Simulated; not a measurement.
BeSe built on the NiAs prototype at its r2SCAN geometry, run in a PAW code at 4 levels of theory. The cell comes from a prototype generator: it can be a known phase or a hypothetical one. Spin polarisation is off.

The r2SCANh input:
```yaml
crystal:
  lattice:
    - [3.5145108736, 0.0, 0.0]
    - [-1.7572554368, 3.0436556984, 0.0]
    - [0.0, 0.0, 5.549545908]
  atoms:
    - { symbol: Be, position: [0.0, 0.0, 0.0] }
    - { symbol: Be, position: [0.0, 0.0, 0.5] }
    - { symbol: Se, position: [0.3333333333, 0.6666666667, 0.25] }
    - { symbol: Se, position: [0.6666666667, 0.3333333333, 0.75] }
kpoints:
  mp_grid: { grid: [6, 6, 4] }
  band_path:
    path:
      - [0.0, 0.0, 0.0]
      - [0.5, 0.0, 0.0]
      - [0.3333333333, 0.3333333333, 0.0]
      - [0.0, 0.0, 0.5]
      - [0.5, 0.0, 0.5]
      - [0.3333333333, 0.3333333333, 0.5]
    npoints: 1
hamiltonian:
  xc: r2scanh
scf:
  occupations: { method: fixed }
  n_extra_bands: 5
output:
  forces: true
  stress: true
  eigenvalues: true
```

Main results, then, where recorded, the levels near the gap in eV from the Fermi energy (columns number the bands from 0), one row a point of the path (Γ, M, K, A, L, H):
```
Crystal: 4 atoms, lattice volume = 59.363 Å³
Symmetry: 24 space group operations
Space group: P63/mmc (ITA 194)
```
```
Basis set: ecut = 500 eV, 1497 PW (Γ)
Bands: 23, of which v1, the nominal top of the filled ones, is band 18 counted from 1 (17 counted from 0)
k-points: 21 of 144
hybrid outer 1: dexx = +3.577e-4 eV, tail = 9.79e-7 eV
hybrid outer 2: dexx = +1.385e-8 eV, tail = 2.12e-8 eV, Δε = 3.84e-4 eV
Free energy (F): -11143.882599 eV
Fermi energy:    9.389699 eV
--- Stress (GPa, compression-positive) ---
       -0.429602       0.000000       0.000000
        0.000000      -0.429602       0.000000
        0.000000       0.000000      -0.495566
  P = ⅓ Tr σ = -0.4516 GPa (-4.516 kbar)
```
```tsv
band_13	band_14	band_15	band_16	band_17	band_18	band_19	band_20
-0.984	-0.984	-0.930	-0.930	0.000	3.504	4.030	6.290
-6.175	-5.183	-3.785	-2.998	-0.732	3.401	3.971	4.053
-5.157	-4.631	-4.631	-3.936	-3.936	1.230	8.362	8.362
-4.388	-0.875	-0.875	-0.875	-0.875	4.158	4.158	5.532
-7.563	-2.680	-2.680	-2.484	-2.484	3.177	3.177	4.966
-6.546	-6.302	-6.302	-0.798	-0.798	4.254	4.254	4.556
```

r2SCANh gives an indirect gap of 1.23 eV, from Γ to K; the least direct gap is 3.50 eV at Γ.

HSE06. Against the first input these blocks differ (the band path and keys that only write files left aside):
```yaml
hamiltonian:
  xc: hse06
```

```
Basis set: ecut = 420 eV, 1141 PW (Γ)
Bands: 23, of which v1, the nominal top of the filled ones, is band 18 counted from 1 (17 counted from 0)
k-points: 21 of 144
Exchange kernel: α = 0.2500, screened, ω = 0.2079 Å⁻¹, Wigner–Seitz truncation, v(0) = 1045.9396 eV·Å³, q-mesh 6×6×4
hybrid outer 1: dexx = +8.964e-3 eV, tail = 8.60e-5 eV
hybrid outer 2: dexx = +3.419e-7 eV, tail = 1.51e-8 eV, Δε = 1.68e-3 eV
Free energy (F): -11128.262425 eV
Fermi energy:    9.390426 eV
--- Stress (GPa, compression-positive) ---
       -1.426119       0.000000       0.000000
        0.000000      -1.426119       0.000000
        0.000000       0.000000      -1.635127
  P = ⅓ Tr σ = -1.4958 GPa (-14.958 kbar)
```
```tsv
band_13	band_14	band_15	band_16	band_17	band_18	band_19	band_20
-1.027	-1.027	-0.911	-0.911	0.000	3.272	3.789	6.139
-6.301	-5.307	-3.871	-3.043	-0.718	3.200	3.809	3.839
-5.240	-4.746	-4.746	-4.023	-4.023	1.066	8.183	8.183
-4.501	-0.886	-0.886	-0.886	-0.886	3.941	3.941	5.344
-7.733	-2.730	-2.730	-2.526	-2.526	2.979	2.979	4.768
-6.661	-6.467	-6.467	-0.784	-0.784	4.000	4.000	4.367
```

With HSE06 the valence top lies at Γ and the conduction bottom at K, 1.07 eV higher; the smallest vertical gap, at Γ, is 3.27 eV. At this geometry HSE06 finds -1.5 GPa, compression counted positive: its own equilibrium volume is smaller. The stress of a hybrid is loosely converged here.

Question: In the first input these blocks are replaced (the band path and keys that only write files left aside):
```yaml
crystal:
  # lattice and atoms as above
  host: atoms
hamiltonian:
  xc:
    exchange: pbe
    correlation: pbe
    exx: { coeff: inverse_dielectric }
```
What comes out?

Answer:
```
ε∞ on k-mesh 6×6×4 of a primitive cell: xx 11.3271, yy 11.3271, zz 12.5548; 3/Tr ε∞, of that cell with its empty space = 0.08520529624804092
Basis set: ecut = 420 eV, 1141 PW (Γ)
Bands: 23, of which v1, the nominal top of the filled ones, is band 18 counted from 1 (17 counted from 0)
k-points: 21 of 144
hybrid outer 1: dexx = +5.481e-4 eV, tail = 2.28e-6 eV
hybrid outer 2: dexx = +2.250e-8 eV, tail = 7.55e-9 eV, Δε = 1.39e-3 eV
Free energy (F): -11125.976651 eV
Fermi energy:    9.562057 eV
--- Stress (GPa, compression-positive) ---
       -0.186473       0.000000       0.000000
        0.000000      -0.186473       0.000000
        0.000000       0.000000      -0.605191
  P = ⅓ Tr σ = -0.3260 GPa (-3.260 kbar)
```
```tsv
band_13	band_14	band_15	band_16	band_17	band_18	band_19	band_20
-0.977	-0.977	-0.861	-0.861	0.000	2.932	3.367	5.727
-5.972	-5.029	-3.663	-2.933	-0.672	2.961	3.462	3.570
-4.972	-4.526	-4.526	-3.827	-3.827	0.880	7.702	7.702
-4.277	-0.835	-0.835	-0.835	-0.835	3.568	3.568	4.967
-7.299	-2.597	-2.597	-2.416	-2.416	2.696	2.696	4.471
-6.298	-6.123	-6.123	-0.735	-0.735	3.666	3.666	4.015
```
The DDH-PBE0 gap is indirect, 0.88 eV (Γ to K), below the direct gap of 2.93 eV at Γ. With the atoms held, the mean pressure is -0.3 GPa (compression positive). (The program warns that its thresholds are loose for a hybrid's stress.)

Question: Another run on the same cell gave
```
Basis set: ecut = 420 eV, 1141 PW (Γ)
Bands: 23, of which v1, the nominal top of the filled ones, is band 18 counted from 1 (17 counted from 0)
k-points: 21 of 144
hybrid outer 1: dexx = +1.316e-2 eV, tail = 1.03e-4 eV
hybrid outer 2: dexx = +9.722e-7 eV, tail = 3.72e-8 eV, Δε = 2.26e-3 eV
Free energy (F): -11128.211570 eV
Fermi energy:    9.041313 eV
--- Stress (GPa, compression-positive) ---
       -1.357782       0.000000       0.000000
        0.000000      -1.357782       0.000000
        0.000000       0.000000      -1.535264
  P = ⅓ Tr σ = -1.4169 GPa (-14.169 kbar)
```
```tsv
band_13	band_14	band_15	band_16	band_17	band_18	band_19	band_20
-1.034	-1.034	-0.899	-0.899	0.000	3.943	4.463	6.861
-6.369	-5.368	-3.905	-3.075	-0.696	3.896	4.493	4.567
-5.291	-4.808	-4.808	-4.065	-4.065	1.745	8.931	8.931
-4.562	-0.881	-0.881	-0.881	-0.881	4.623	4.623	6.057
-7.812	-2.752	-2.752	-2.535	-2.535	3.669	3.669	5.471
-6.733	-6.541	-6.541	-0.762	-0.762	4.685	4.685	5.089
```
Which level of theory gave it?

Answer: It is PBE0, judged by the exchange loop and the size of the gap (a near hybrid could fit too), on 6×6×4; the blocks that differ from the first input, but for the band path:
```yaml
hamiltonian:
  xc: pbe0
```
The PBE0 gap is indirect, 1.75 eV (Γ to K), below the direct gap of 3.94 eV at Γ. The mean pressure is -1.4 GPa (compression positive), so PBE0 would shrink the cell's volume. (The program warns that its thresholds are loose for a hybrid's stress.)

Totals of different functionals can't be compared.

The runs are scalar-relativistic, without spin-orbit coupling.

The meshes of the hybrids are coarse, so their gaps aren't converged to the digits shown.

Time and hardware: 8 timed runs behind this (inputs of 4 atoms) needed 4.5 s to 2.1 min of wall time each (median 74 s), on 2 threads of Arm Neoverse V1. For example: PBE band structure, 4.5 s; PBE relaxation, 16 s; r2SCAN relaxation, 19 s; HSE06 single point, 74 s; PBE0 single point, 75 s; r2SCANh single point, 1.7 min. Launch command: `dft run input.yaml --threads 2 --pin off --max-ram 2211MiB --backend cpu --events-out ev --progress --plain --runs-dir out`. Each time covers all that its run computed. The machines were shared, so the times are rough. The program was a development build.
